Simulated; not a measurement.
Level of theory: DFT PBE, scalar-relativistic, plane waves, PAW, and for the lanthanide a 4f-in-core norm-conserving potential. All cells share a 630 eV cutoff and Γ-centred k meshes spaced at most about 0.3 Å⁻¹ (about 0.25 or finer for metals, 2π included). No spin polarisation.

Each guess is relaxed in cell and atoms at zero pressure, on a coarse mesh first where it starts far from rest and then on a converged one. The steps can't lower the symmetry of the start, but it can rise. Energies are static (0 K, no zero-point motion).

Two unrelaxed guesses for Li₃Dy:

A.

```xyz
4
Lattice="4.0687 0.0000 0.0000 0.0000 4.0687 0.0000 0.0000 0.0000 4.0687" Properties=species:S:1:pos:R:3 pbc="T T T"
Li    2.0344    0.0000    0.0000
Li    0.0000    2.0344    0.0000
Li    0.0000    0.0000    2.0344
Dy    0.0000    0.0000    0.0000
```

B.

```xyz
4
Lattice="4.4341 0.0000 0.0000 0.0000 4.4341 0.0000 0.0000 0.0000 3.1162" Properties=species:S:1:pos:R:3 pbc="T T T"
Li    2.2171    2.2171    0.0000
Li    2.2171    0.0000    1.5581
Li    0.0000    2.2171    1.5581
Dy    0.0000    0.0000    0.0000
```

Question: Where do they end, and which end is lower?

Answer: B ends lower, by 1.18 eV/atom. A: Pm-3m at 16.8 Å³/atom → Pm-3m (ReO3 type) at 65.7 Å³/atom; B: P4/mmm at 15.3 Å³/atom → P4/mmm at 23.8 Å³/atom. Counting all near atoms (those within 1.25 times the shortest distance at each site; a plus sign parts nearer from farther groups), the end of A has Li 2, Dy 6 and the end of B has Li 10+4, Dy 10+4. End of A. Conventional cell: a = 6.407 Å. Li is surrounded by 2 Dy at 3.20 Å; around Dy lie 6 Li at 3.20 Å. End of B. Conventional cell: a = 5.380 Å, c = 3.289 Å. Li on a site of symmetry 4/mmm is surrounded by 10 Li at 3.15–3.29 Å and 4 Dy at 3.80 Å; Li on a site of symmetry mmm has 4 Dy at 3.15 Å, 6 Li at 3.15–3.29 Å and 4 Li at 3.80 Å; Dy has 8 Li at 3.15 Å, 2 Dy at 3.29 Å and 4 Li at 3.80 Å.

Ends held by symmetry can be saddle points. Neither end is the lowest form computed: that has space group P4/mmm (No. 123) and lies 75 meV/atom below the better end. Even the lowest of the cells shown lies +0.18 eV/atom against the elements. Some candidate types were left out of the draw beforehand, so a known form may be missing.

The lanthanide is trivalent by construction, without f bands, f moments or other valences. The reference runs of the other elements, and any phases without the lanthanide, used 420 eV, which shifts energies against them by under 10 meV/atom. The lanthanide's reference is the lowest of its hcp, dhcp and fcc cells.
